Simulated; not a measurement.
Cu Kα1 powder pattern (kinematic, no thermal factors).
2θ (°) (relative intensity): 13.23 (44), 15.54 (100), 16.26 (5), 18.76 (15), 21.02 (17), 24.93 (18), 26.65 (14), 27.90 (6), 29.87 (3), 31.00 (9), 31.38 (2), 32.87 (2), 36.51 (13), 38.11 (1), 39.00 (19), 40.45 (7), 41.33 (4), 41.63 (8), 42.80 (6), 43.67 (10), 43.87 (5), 45.00 (2), 46.02 (14), 47.86 (1), 49.88 (3), 49.94 (3), 50.22 (2), 51.14 (6), 51.90 (1), 54.07 (5), 54.90 (5), 54.95 (1), 55.62 (15), 57.42 (4), 59.28 (2), 59.53 (4), 61.10 (1), 61.19 (5), 62.05 (1), 64.61 (1), 65.48 (1), 67.75 (2), 67.85 (2), 68.02 (2), 70.37 (1), 70.98 (3), 71.98 (2), 72.02 (3), 72.64 (3), 72.79 (2), 75.77 (2), 76.88 (2), 77.31 (1), 77.59 (2), 81.37 (1), 81.53 (3), 85.08 (3), 86.74 (2), 86.74 (1), 87.49 (1), 89.61 (2)

The pattern is computed from a structure relaxed with DFT PBE, scalar-relativistic, plane waves, PAW. No spin polarisation. Its elements are Ga, P, S.

**Question.** Give the structure.

**Answer.** GaPS4.
Space group P4_2/mmc (No. 131). a = 6.684 Å, b = 6.684 Å, c = 10.892 Å, α = 90.00°, β = 90.00°, γ = 90.00°
```
atom  site  symmetry       x       y       z
  Ga    2d      mmm. 0.5000  0.0000  0.0000
   P    2e      -4m2  0.0000  0.0000  0.2500
   S    8o       .m. 0.2918  0.0000  0.1787
```

A pattern alone doesn't exclude other cells with like lines; this is the one computed.

It was reached by relaxing an invented guess, and it needn't be the stable form of this composition.

Wall time of the runs with 12 atoms in the input, where recorded: PBE single point, 4.3 min; PBE cell relaxation, 5.4 min. They ran on one thread of Intel Xeon. Launch command: `dft run input.yaml --threads 1 --pin off --max-ram 2560MiB --backend cpu --events-out ev --progress --plain --runs-dir out`. This isn't a like-for-like benchmark. The hosts were shared, so the times are rough. The program was a development build.
